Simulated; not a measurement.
# Co (diamond type): a single-point run

Wanted: a converged single-point run for Co (diamond type), and a check of what comes out. The structure is shown as the input types it.

Method: Kohn-Sham DFT, with the functional, basis and potentials that each input names.

1 further run of the same task is left out (it didn't finish).

### Step 1. The structure to begin with

The structure is cubic, space group Fd-3m (No. 227). Conventional cell: a = 4.119 Å, b = 4.119 Å, c = 4.119 Å, α = 90.00°, β = 90.00°, γ = 90.00°. Around Co (site symmetry -43m) lie 4 Co at 1.78 Å.

Coordinates:

```
CELL_PARAMETERS angstrom
0.00000 2.05940 2.05940
2.05940 0.00000 2.05940
2.05940 2.05940 0.00000
ATOMIC_POSITIONS crystal
Co 0.87500 0.87500 0.87500
Co 0.12500 0.12500 0.12500
```

### Step 2. Running it

input.yaml

```yaml
crystal:
  lattice:
    - [0.0, 2.0593989676, 2.0593989676]
    - [2.0593989676, 0.0, 2.0593989676]
    - [2.0593989676, 2.0593989676, 0.0]
  atoms:
    - { symbol: Co, position: [-0.125, -0.125, -0.125], spin: 1.7 }
    - { symbol: Co, position: [0.125, 0.125, 0.125], spin: 1.7 }
magnetization:
  spin_polarized: true
  spin_orbit: true
kpoints:
  mp_grid: { grid: [15, 15, 15] }
scf:
  occupations: { method: fermi_dirac, width: 0.05 }
  max_iter: 80
hamiltonian:
  xc: pbe
  pseudopotentials: { kind: nc }
output:
  forces: true
  stress: true
  eigenvalues: true
```

Command:

```console
$ dft run input.yaml --threads 1 --pin off --max-ram 3072MiB --backend cpu --events-out ev --progress --plain --runs-dir out
```

The log of the run:

```text
Error: 2 input errors — fix all and re-run
  1. inconsistent input (magnetization.spin_orbit, magnetization.noncollinear): true requires noncollinear: true — spin–orbit coupling acts on 2-spinor wavefunctions; set both flags
  2. inconsistent input (magnetization.spin_orbit, hamiltonian.pseudopotentials.kind): true requires a fully-relativistic hamiltonian.pseudopotentials.kind (nc_fr or paw_fr), or kind: all_electron without datasets and paw, which then solves Dirac's equation on LAPW. paw_fr resolves this project's PAW files (source: dft) by j as it reads them
```

Wall time 0.03 s (1 thread of Arm Neoverse V1, shared host); peak memory 0.031 GiB.

### Step 3. Diagnosis

Nothing was computed: the input was turned down at the start. It says: «2 input errors — fix all and re-run 1. inconsistent input (magnetization.spin_orbit, magnetization.noncollinear): true requires noncollinear: true — spin–orbit coupling acts on 2-spinor wavefunctions; set both flags»

The suspect setting: magnetization.spin_orbit is true. The potentials chosen hold no spin-orbit term, or the run isn't non-collinear.

Remedy: delete magnetization.spin_orbit (the default then holds).

### Step 4. Again, with the input mended

Other changes include scf.max_iter.

input.yaml: that of step 2 with these lines changed.

```diff
@@ -10,3 +10,2 @@
   spin_polarized: true
-  spin_orbit: true
 kpoints:
@@ -15,3 +14,2 @@
   occupations: { method: fermi_dirac, width: 0.05 }
-  max_iter: 80
 hamiltonian:
```

Command:

```console
$ dft run input.yaml --threads 1 --pin off --max-ram 3072MiB --backend cpu --events-out ev --progress --plain --runs-dir out
```

The main lines of its log:

```text
[...]
Basis set: ecut = 1306.14654 eV, 1893 PW (Γ), exchange–correlation on 72×72×72 points (8 copies of the dense FFT grid, shifted against one another)
[...]
Magnetic group: BNS 227.128 (UNI 1630), of the structure as read, at distance tolerance 2.6e-5 Å
k-points: 120 of 3375
[...]
SCF iter   1: F=—  HF=-8320.132401 eV  |F-HF|=—  |Δ(HF+E_count)|=         —  Δρ=1.65e-1 (↑1.22e-1 ↓1.65e-1)  dr2=1.42e0  dr2_m=2.96e0  M=1.402 μB ∫|m|=1.403 μB  β_m=0.30  ethr=3.10e-3  ⟨swp⟩=6.0  Hψ=26084  notcnv=0
preconditioner: auto → none  [metal: Δε(μ)=0.016 eV  Ē_g=12.266 eV  σ=0.050 eV  W_gap=0.08  n_scr=8 (ndim 8)  ℏωp=37.7 eV  f_vac=0.000  D(μ)=2.32/eV (n_scr^D=26)  sad-step TF]
SCF iter   2: F=—  HF=-8320.122972 eV  |F-HF|=—  |Δ(HF+E_count)|=   9.43e-3  Δρ=1.25e-1 (↑1.10e-1 ↓1.25e-1)  dr2=6.24e-1  dr2_m=2.03e0  M=1.135 μB ∫|m|=1.139 μB  β_m=0.30  ethr=3.10e-3  ⟨swp⟩=1.6  Hψ=7862  notcnv=0  defer=19
[...]
SCF iter  15: F=—  HF=-8320.391922 eV  |F-HF|=—  |Δ(HF+E_count)|=   2.07e-7  Δρ=3.87e-6 (↑2.73e-6 ↓3.87e-6)  dr2=7.35e-10  dr2_m=1.49e-9  M=0.000 μB ∫|m|=0.000 μB  β_m=0.92  ethr=1.58e-10  ⟨swp⟩=4.8  Hψ=17998  notcnv=0
SCF iter  16: F=-8320.391922 eV  HF=-8320.391922 eV  |F-HF|=1.09e-11  |Δ(HF+E_count)|=   2.72e-9  Δρ=2.94e-7 (↑2.94e-7 ↓2.88e-7)  dr2=3.69e-12  dr2_m=9.13e-12  M=-0.000 μB ∫|m|=0.000 μB  ethr=2.16e-12  ⟨swp⟩=3.4  Hψ=12898  notcnv=0
[...]
SCF converged after 16 iterations
Magnetization: -0.0000 μB (17.0000 up, 17.0000 down)
[...]
Free energy (F): -8320.391922 eV
[...]
E sigma→0 (E₀):  -8320.383969 eV
[...]
Fermi energy:    25.464731 eV
[...]
  P = ⅓ Tr σ = 235.5888 GPa (2355.888 kbar)
[...]
```

Wall time 49 s (1 thread of Arm Neoverse V1, shared host); peak memory 0.52 GiB.

### Step 5. Summary of results

| quantity | value |
| --- | --- |
| first try | refused |
| cause | spin-orbit request without its set-up |
| second try | converged, 16 SCF cycles |
| energy (zero set by the potentials) | -8320.3919 eV |
| pressure | 235.59 GPa |
| gap on the mesh | none (metal on this mesh) |
| largest force | 0.000 eV/Å |

With the input mended the run converges in 16 SCF cycles. The structure is not at rest: the sound run finds 236 GPa, so these are no properties of the relaxed crystal. 
